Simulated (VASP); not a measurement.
# MoS2 in VASP: settings compared

Aim: see how the results for MoS2 move with the level of theory and the settings. Levels: PBE, HSE06, LDA. Tasks: relaxation of the atoms, single point.

All numbers are computed with VASP 6.6.1; they aren't measurements. Logs are shortened: lines on timing, memory, paths and dates and some standing lists are left out, and cuts for length are marked.

### Step 1. The structure

The cell holds a slab with vacuum, 3 atoms: a = 3.128 Å, b = 3.152 Å, c = 20.000 Å, α = 90.00°, β = 90.00°, γ = 119.75°.

### Step 2. Relaxation of the atoms, PBE

INCAR reads:

```
PREC     = Accurate       # precision mode
ENCUT    = 520            # plane-wave cutoff, eV
EDIFF    = 1E-6           # SCF threshold, eV
ISMEAR   = -1             # smearing method
SIGMA    = 0.05           # smearing width, eV
LREAL    = False          # projectors in reciprocal space
LASPH    = True           # aspherical terms in the spheres
NELM     = 60             # most SCF steps
ALGO     = Normal         # electronic algorithm
ISIF     = 2              # what is computed and relaxed
LWAVE    = False          # write WAVECAR
LCHARG   = False          # write CHGCAR
GGA      = PE             # functional
IBRION   = 2              # ionic algorithm
NSW      = 40             # ionic steps
EDIFFG   = -0.02          # ionic threshold
KPAR     = 4
```

KPOINTS reads:

```
Automatic mesh
0
Gamma
  12 12 1
```

POSCAR reads:

```
MoS2
1.0
    3.1284000000      0.0000000000      0.0000000000
   -1.5642000000      2.7366402760      0.0000000000
    0.0000000000      0.0000000000     20.0000000000
Mo S
1 2
Direct
    0.3333333333      0.6666666667      0.5000000000
    0.6666666667      0.3333333333      0.5782500000
    0.6666666667      0.3333333333      0.4217500000
```

Potentials or basis: VASP PAW PBE potentials, release 64 (Mo_sv, S).

Run with:

```sh
> cat potpaw_PBE.64/Mo_sv/POTCAR potpaw_PBE.64/S/POTCAR > POTCAR
> mpirun -np 4 vasp_std > vasp.out
```

OUTCAR:

```text
PREC = Accurate
   ENCUT = 520
   EDIFF = 1E-6
   ISMEAR = -1
   LREAL = False
   LASPH = True
   NELM = 60
   ISIF = 2
   GGA = PE
   IBRION = 2
   NSW = 40
   EDIFFG = -0.02

 ion  position               nearest neighbor table
   1  0.333  0.667  0.500-   2 2.39   3 2.39   2 2.39   3 2.39   2 2.40   3 2.40
   2  0.667  0.333  0.578-   1 2.39   1 2.39   1 2.40
   3  0.667  0.333  0.422-   1 2.39   1 2.39   1 2.40

  LATTYP: Found a base centered orthorhombic cell.
 ALAT       =     3.1284000000
 B/A-ratio  =     1.7495462703
 C/A-ratio  =     6.3930443677

  Lattice vectors:

 A1 = (   1.5642000000,  -2.7366402760,   0.0000000000)
 A2 = (   1.5642000000,   2.7366402760,   0.0000000000)
 A3 = (   0.0000000000,   0.0000000000,  20.0000000000)

Analysis of symmetry for initial positions (statically):
=====================================================================
 Subroutine PRICEL returns:
 Original cell was already a primitive cell.

 Routine SETGRP: Setting up the symmetry group for a
 base centered orthorhombic supercell.

 Subroutine GETGRP returns: Found  4 space group operations
 (whereof  4 operations were pure point group operations)
 out of a pool of  8 trial point group operations.

The static configuration has the point symmetry C_2v.

Analysis of symmetry for dynamics (positions and initial velocities):
=====================================================================
 Subroutine PRICEL returns:
 Original cell was already a primitive cell.

 Routine SETGRP: Setting up the symmetry group for a
 base centered orthorhombic supercell.

 Subroutine GETGRP returns: Found  4 space group operations
 (whereof  4 operations were pure point group operations)
 out of a pool of  8 trial point group operations.

The dynamic configuration has the point symmetry C_2v.

 Subroutine INISYM returns: Found  4 space group operations
 (whereof  4 operations are pure point group operations),
 and found     1 'primitive' translations

----------------------------------------------------------------------------------------

                                     Primitive cell

  volume of cell :     171.2261

  direct lattice vectors                    reciprocal lattice vectors
     3.128400000  0.000000000  0.000000000     0.319652218  0.182705781  0.000000000
    -1.564200000  2.736640276  0.000000000     0.000000000  0.365411563  0.000000000
[... 99 lines left out ...]
   NUPDOWN=      -1.0000    fix difference up-down
   EMIN   =  10.00;   EMAX   =-10.00  energy-range for DOS
   EFERMI =   0.00;   METHOD = LEGACY
   ISMEAR =    -1;   SIGMA  =   0.05  broadening in eV -4-tet -1-fermi 0-gaus
   EFERMI_NEDOS =   21; number of points for ismear=-14 and -15
   IALGO  =     38    algorithm
   IMIX   =      4    mixing-type and parameters
     AMIX     =   0.40;   BMIX     =  1.00
     AMIX_MAG =   1.60;   BMIX_MAG =  1.00
  volume/ion in A,a.u.               =      57.08       385.16
  Fermi-wavevector in a.u.,A,eV,Ry     =   0.873392  1.650472 10.378712  0.762814
  Thomas-Fermi vector in A             =   1.992776
   LORBIT       =      0    0 simple, 1 ext, 2 COOP (PROOUT), +10 PAW based schemes
   GGA     = PE    functional components
   LHFCALC =     F    Hartree Fock is set to
   AEXX    =    0.0000 exact exchange contribution
   IVDW    =     0    specifies the selected vdW correction
   LEPSILON=     F    determine dielectric tensor
   LRPA    =     F    only Hartree local field effects (RPA)
 conjugate gradient relaxation of ions
 non-spin polarized calculation
  energy-cutoff  :      520.00
  volume of cell :      171.23
 maximum number of plane-waves:      4636
   NGX = 11   NGY = 11   NGZ = 75

--------------------------------------- Ionic step        1  -------------------------------------------

 number of electron      26.0000002 magnetization

 Free energy of the ion-electron system (eV)
  ---------------------------------------------------
  ext. energy  EPLUGINS =         0.00000000
  ---------------------------------------------------
  free energy    TOTEN  =       -21.83414660 eV

  energy without entropy =      -21.83414660  energy(sigma->0) =      -21.83414660

------------------------ aborting loop because EDIFF is reached ----------------------------------------

  FORCE on cell =-STRESS in cart. coord.  units (eV):
  Direction    XX          YY          ZZ          XY          YZ          ZX
  --------------------------------------------------------------------------------------
  -------------------------------------------------------------------------------------
  Total        1.6915218      1.0599008      0.6138656      0.0000000      0.0000000      0.0000000
  in kB       15.8277141      9.9175827      5.7439929      0.0000000      0.0000000      0.0000000
  external PRESSURE =      10.4964299 kB  Pullay stress =       0.0000000 kB
[... 98 lines left out ...]
--------------------------------------- Ionic step        4  -------------------------------------------

 number of electron      26.0000001 magnetization

 Free energy of the ion-electron system (eV)
  ---------------------------------------------------
  ext. energy  EPLUGINS =         0.00000000
  ---------------------------------------------------
  free energy    TOTEN  =       -21.83639278 eV

  energy without entropy =      -21.83639278  energy(sigma->0) =      -21.83639278

 E-fermi :  -0.9937     XC(G=0):  -3.8839

 val. band max:       -1.8947955695   @ k =   0.3333   0.3333   0.0000
 cond. band min:      -0.0688377131   @ k =   0.3333   0.3333   0.0000
 fundamental gap:      1.8259578564
 Fermi energy:        -0.9936708928

 k-point     1 :       0.0000    0.0000    0.0000
  band No.  band energies     occupation
      1     -62.7335      2.00000
      2     -36.8982      2.00000
      3     -36.6551      2.00000
      4     -36.6380      2.00000
      5     -16.0779      2.00000
      6     -14.7977      2.00000
[... 457 lines left out ...]
      4     -36.8079      2.00000
      5     -13.9485      2.00000
      6     -13.8829      2.00000
[... 9 lines left out ...]
     16       1.5755      0.00000
     17       2.5850      0.00000

 [... further k-points ...]

------------------------ aborting loop because EDIFF is reached ----------------------------------------

  FORCE on cell =-STRESS in cart. coord.  units (eV):
  Direction    XX          YY          ZZ          XY          YZ          ZX
  --------------------------------------------------------------------------------------
  -------------------------------------------------------------------------------------
  Total        1.4486631      0.8534711     -0.0320143      0.0000000      0.0000000      0.0000000
  in kB       13.5552647      7.9860022     -0.2995605      0.0000000      0.0000000      0.0000000
  external PRESSURE =       7.0805688 kB  Pullay stress =       0.0000000 kB
[... 18 lines left out ...]
  FREE ENERGIE OF THE ION-ELECTRON SYSTEM (eV)
  ---------------------------------------------------
  free  energy   TOTEN  =       -21.8363927827 eV

  energy  without entropy=      -21.8363927816  energy(sigma->0) =      -21.83639278

 reached required accuracy - stopping structural energy minimisation
```

CONTCAR:

```text
MoS2
   1.00000000000000
     3.1284000000000001    0.0000000000000000    0.0000000000000000
    -1.5642000000000000    2.7366402760000001    0.0000000000000000
     0.0000000000000000    0.0000000000000000   20.0000000000000000
  Mo              S
     1     2
Direct
     0.3336164610542277    0.6672329222084642    0.5000000000000000
     0.6665251028228877    0.3330502055457664    0.5787936904619702
     0.6665251028228877    0.3330502055457664    0.4212063095380298

  0.00000000E+00  0.00000000E+00  0.00000000E+00
  0.00000000E+00  0.00000000E+00  0.00000000E+00
  0.00000000E+00  0.00000000E+00  0.00000000E+00
```

Wall time 66 s (4 MPI ranks of Intel Xeon 6975P-C (Granite Rapids), shared host); peak memory 0.37 GiB.

What came out:

| Item | Value |
| --- | --- |
| Free energy | -21.8364 eV |
| Energy gained by relaxing | 0.7 meV/atom |
| Ionic steps | 4 |
| Largest force after relaxing | 0.016 eV/Å |
| Band gap on the k mesh | 1.83 eV, direct |

Forces in eV/Å, atoms in the order of the input:
```
Mo   0.000  0.016  0.000
S    0.000 -0.008 -0.004
S    0.000 -0.008  0.004
```

Step by step:
| step | energy change (eV) | largest force (eV/Å) | pressure (GPa) |
| --- | --- | --- | --- |
| 1 | 0.0000 | 0.2060 | 1.05 |
| 2 | -0.0022 | 0.0349 | 0.74 |
| 3 | -0.0022 | 0.0384 | 0.73 |
| 4 | -0.0022 | 0.0161 | 0.71 |

Final structure:
```yaml
crystal:
  lattice:
    - [3.12840, 0.00000, 0.00000]
    - [-1.56420, 2.73664, 0.00000]
    - [0.00000, 0.00000, 20.00000]
  atoms:
    - { symbol: Mo, position: [0.33362, 0.66723, 0.50000] }
    - { symbol: S, position: [0.66653, 0.33305, 0.57879] }
    - { symbol: S, position: [0.66653, 0.33305, 0.42121] }
```

Levels at points of the mesh, in eV from the valence-band top:
| k point | band 11 | band 12 | band 13 | band 14 | band 15 | band 16 |
| --- | --- | --- | --- | --- | --- | --- |
| (0.00, 0.00, 0.00) | -1.44 | -1.38 | -0.15 | 2.82 | 2.88 | 3.02 |
| (0.50, 0.00, 0.00) | -1.99 | -0.91 | -0.65 | 2.38 | 2.87 | 3.90 |
| (0.00, 0.50, 0.00) | -2.02 | -0.81 | -0.70 | 2.38 | 2.86 | 3.93 |

### Step 3. Single point, PBE, spin-orbit coupling, no magnetisation

INCAR reads:

```
SYSTEM = MoS2
PREC = Accurate
ENCUT = 520
EDIFF = 1E-6
ISMEAR = -1
SIGMA = 0.05
LREAL = .FALSE.
LASPH = .TRUE.
NELM = 60
ALGO = Normal
ISIF = 2
LWAVE = .FALSE.
LCHARG = .TRUE.
MAGMOM = 0 0 0 0 0 0 0 0 0
LORBIT = 11
LSORBIT = .TRUE.
GGA_COMPAT = .FALSE.
LMAXMIX = 4
GGA = PE
LVHAR = .TRUE.
LVACPOTAV = .TRUE.
KPAR = 4
```

KPOINTS reads:

```
Automatic mesh
0
G
  12 12 1
  0 0 0
```

POSCAR reads:

```
MoS2                                    
1.0
    3.1284000000      0.0000000000      0.0000000000
   -1.5642000000      2.7366402760      0.0000000000
    0.0000000000      0.0000000000     20.0000000000
  Mo              S             
     1     2
Direct
     0.3336164610542277    0.6672329222084642    0.5000000000000000
     0.6665251028228877    0.3330502055457664    0.5787936904619702
     0.6665251028228877    0.3330502055457664    0.4212063095380298
```

Potentials or basis: VASP PAW PBE potentials, release 64 (Mo_sv, S).

Run with:

```sh
> cat potpaw_PBE.64/Mo_sv/POTCAR potpaw_PBE.64/S/POTCAR > POTCAR
> mpirun -np 4 vasp_ncl > vasp.out
```

Run time: 5.7 min. Hardware: 4 MPI ranks of Intel Xeon 6975P-C (Granite Rapids), shared host; peak memory 1.1 GiB.

It converged, with:

| Quantity | Value |
| --- | --- |
| Free energy | -21.9347 eV |
| Largest force | 0.015 eV/Å |
| Valence electrons inside the program's atomic spheres | Mo 12.47; S 3.71 |

Forces in eV/Å, atoms in the order of the input:
```
Mo   0.000  0.015  0.000
S    0.000 -0.008 -0.001
S    0.000 -0.008  0.001
```

### Step 4. Single point, HSE06

POSCAR is that of step 3.

INCAR.step1 reads:

```
SYSTEM = MoS2
PREC = Accurate
ENCUT = 520
EDIFF = 1E-5
ISMEAR = -1
SIGMA = 0.05
LREAL = .FALSE.
LASPH = .TRUE.
NELM = 60
ALGO = Normal
ISIF = 2
LWAVE = .TRUE.
GGA = PE
KPAR = 4
```

INCAR.step2 reads:

```
SYSTEM = MoS2
PREC = Accurate
ENCUT = 520
EDIFF = 1E-6
ISMEAR = -1
SIGMA = 0.05
LREAL = .FALSE.
LASPH = .TRUE.
NELM = 60
ALGO = Normal
ISIF = 2
LWAVE = .FALSE.
LCHARG = .TRUE.
GGA = PE
LHFCALC = .TRUE.
HFSCREEN = 0.2
PRECFOCK = Fast
LVHAR = .TRUE.
LVACPOTAV = .TRUE.
ISTART = 1
KPAR = 4
```

KPOINTS reads:

```
Automatic mesh
0
G
  6 6 1
  0 0 0
```

Potentials or basis: VASP PAW PBE potentials, release 64 (Mo_sv, S).

Run with:

```sh
> cat potpaw_PBE.64/Mo_sv/POTCAR potpaw_PBE.64/S/POTCAR > POTCAR
> cp INCAR.step1 INCAR
> mpirun -np 4 vasp_std > vasp.out
> cp INCAR.step2 INCAR
> mpirun -np 4 vasp_std > vasp.out
```

OUTCAR:

```text
SYSTEM = MoS2
   PREC = Accurate
   ENCUT = 520
   EDIFF = 1E-6
   ISMEAR = -1
   LREAL = .FALSE.
   LASPH = .TRUE.
   NELM = 60
   ISIF = 2
   GGA = PE
   LHFCALC = .TRUE.
   HFSCREEN = 0.2
   PRECFOCK = Fast
   ISTART = 1

 ion  position               nearest neighbor table
   1  0.334  0.667  0.500-   2 2.40   3 2.40   2 2.40   3 2.40   2 2.41   3 2.41
   2  0.667  0.333  0.579-   1 2.40   1 2.40   1 2.41
   3  0.667  0.333  0.421-   1 2.40   1 2.40   1 2.41

  LATTYP: Found a base centered orthorhombic cell.
 ALAT       =     3.1284000000
[... 449 lines left out ...]

  FORCE on cell =-STRESS in cart. coord.  units (eV):
  Direction    XX          YY          ZZ          XY          YZ          ZX
  --------------------------------------------------------------------------------------
  -------------------------------------------------------------------------------------
  Total       -0.0998664     -0.7368038     -1.8213669      0.0000000      0.0000000      0.0000000
  in kB       -0.9344587     -6.8943364    -17.0426854      0.0000000      0.0000000      0.0000000
  external PRESSURE =      -8.2904935 kB  Pullay stress =       0.0000000 kB

 VOLUME and BASIS-vectors are now :
 -----------------------------------------------------------------------------
  energy-cutoff  :      520.00
  volume of cell :      171.23
      direct lattice vectors                 reciprocal lattice vectors
     3.128400000  0.000000000  0.000000000     0.319652218  0.182705781  0.000000000
    -1.564200000  2.736640276  0.000000000     0.000000000  0.365411563  0.000000000
     0.000000000  0.000000000 20.000000000     0.000000000  0.000000000  0.050000000

 POSITION                                       TOTAL-FORCE (eV/Angst)
 -----------------------------------------------------------------------------------
     -0.00000      1.82598     10.00000         0.000000      0.001133      0.000000
      1.56420      0.91144     11.57587         0.000000     -0.000567     -0.566797
      1.56420      0.91144      8.42413         0.000000     -0.000567      0.566797
 -----------------------------------------------------------------------------------
    total drift:                                0.000000      0.000027     -0.000000

  FREE ENERGIE OF THE ION-ELECTRON SYSTEM (eV)
  ---------------------------------------------------
  free  energy   TOTEN  =       -26.2390078459 eV

  energy  without entropy=      -26.2390078458  energy(sigma->0) =      -26.23900785
```

OUTCAR.step1:

```text
SYSTEM = MoS2
   PREC = Accurate
   ENCUT = 520
   EDIFF = 1E-5
   ISMEAR = -1
   LREAL = .FALSE.
   LASPH = .TRUE.
[... 472 lines left out ...]
     -0.00000      1.82598     10.00000        -0.000000      0.015439      0.000000
      1.56420      0.91144     11.57587         0.000000     -0.007720     -0.000727
      1.56420      0.91144      8.42413         0.000000     -0.007720      0.000727
 -----------------------------------------------------------------------------------
    total drift:                                0.000000     -0.000010      0.000000

  FREE ENERGIE OF THE ION-ELECTRON SYSTEM (eV)
  ---------------------------------------------------
  free  energy   TOTEN  =       -21.8351758238 eV

  energy  without entropy=      -21.8351758202  energy(sigma->0) =      -21.83517582
```

It took 4.4 min on 4 MPI ranks of Intel Xeon 6975P-C (Granite Rapids), shared host; peak memory 0.4 GiB.

Results:

```yaml
Free_energy: -26.2390 eV
Largest_force: 0.567 eV/Å
Band_gap_on_the_k_mesh: 2.33 eV, direct
```

Forces in eV/Å, atoms in the order of the input:
```
Mo   0.000  0.001  0.000
S    0.000 -0.001 -0.567
S    0.000 -0.001  0.567
```

Caveat: the PAW data sets were made with another functional, which shifts forces and pressure a little.

(Continued in part 2 of 2.)
